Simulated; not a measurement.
# Is this Zn2SeS stable against decomposition?

Computed with an electronic-structure code, DFT PBE, scalar-relativistic, plane waves, PAW. Settings: cutoff 420 eV, Γ-centred meshes spaced at most about 0.3 Å⁻¹ (2π included), Gaussian smearing. No spin polarisation.

The zero of energy is the elements' standard structures at the same level; no fitted shifts are applied.

Temperature and zero-point effects are left out. The reference forms of S and Se are held partly by dispersion forces, which this level lacks.

The competitors are the elements and 4 reference phases of this chemical system (from databases or known types: Zn2SeS, ZnS, ZnSe, ZnSe2), relaxed at the same level; other known phases may be missing.

The candidate was reached from: Janus sheet of the ZnS type. This is a two-dimensional sheet: the third axis spans vacuum and isn't periodic.

```
CELL_PARAMETERS angstrom
3.99921 0.00000 0.00000
-1.99961 3.46342 0.00000
0.00000 0.00000 30.40672
ATOMIC_POSITIONS crystal
Zn 0.33333 0.66667 0.32514
Zn 0.66667 0.33333 0.26045
Se 0.66667 0.33333 0.35007
S 0.33333 0.66667 0.24237
```

**Question.** Into what would it decompose?

**Answer.** Its formation energy is -0.632 eV/atom. The lowest competing mixture at this composition is this:

```json
{"phase": "ZnS", "space group": "F-43m (No. 216)", "source": "COD", "share of atoms": "0.5000", "ΔE_f (eV/atom)": "-0.822"}
{"phase": "ZnSe", "space group": "F-43m (No. 216)", "source": "Materials Project", "share of atoms": "0.5000", "ΔE_f (eV/atom)": "-0.713"}
```

The mixture lies at -0.767 eV/atom, and the candidate lies 135 meV/atom above it (136 meV/atom from unrounded values). The rivals are bulk phases, so the margin includes the cost of making a free sheet. Whether it is a true minimum wasn't tested by phonons.
